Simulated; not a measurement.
Structures of Rb2Si2B: which is lowest?

Plane-wave DFT with scalar-relativistic PAW potentials, cutoff 420 eV, Γ-centred meshes chosen by cell and gap, Gaussian smearing with energies taken to zero width. Every cell was relaxed (cell and atoms) in a run of its own, within the symmetry of its start. Functional: PBE.

Relaxed structures (starts from databases or built by putting these elements on another compound's sites):
A. I4/mmm, 5 atoms in the computed cell, a = 3.527 Å, c = 21.711 Å; sites (symmetry × multiplicity) Rb 4mm × 4, Si -4m2 × 4, B 4/mmm × 2; start: built
B. I4/mmm, 5 atoms in the computed cell, a = 5.610 Å, c = 12.427 Å; sites (symmetry × multiplicity) Rb -4m2 × 4, Si 4mm × 4, B 4/mmm × 2; start: built

Rank them by energy. Could pressure change the order?

| structure | group | E − E(lowest) (meV/atom) | V (Å³/atom) | gap on mesh (eV) |
| --- | --- | --- | --- | --- |
| A | I4/mmm | 0.0 | 27.01 | 0.00 |
| B | I4/mmm | 369 | 39.11 | 0.00 |

A is lowest, 369 meV/atom under B. The lowest is also the densest of these, so pressure wouldn't bring one of the others in at first order. Other structures may lie lower than all of these, and vibrations aren't counted.

Cost: of two timed runs behind this (PBE cell relaxation; inputs of 5 atoms), the shorter needed 1.7 min of wall time and the longer 3 min, on one thread of Arm Neoverse V1. Launch command: `dft run input.yaml --threads 1 --pin off --max-ram 2560MiB --backend cpu --events-out ev --progress --plain --runs-dir out`. The hosts were shared, and the program was a development build.
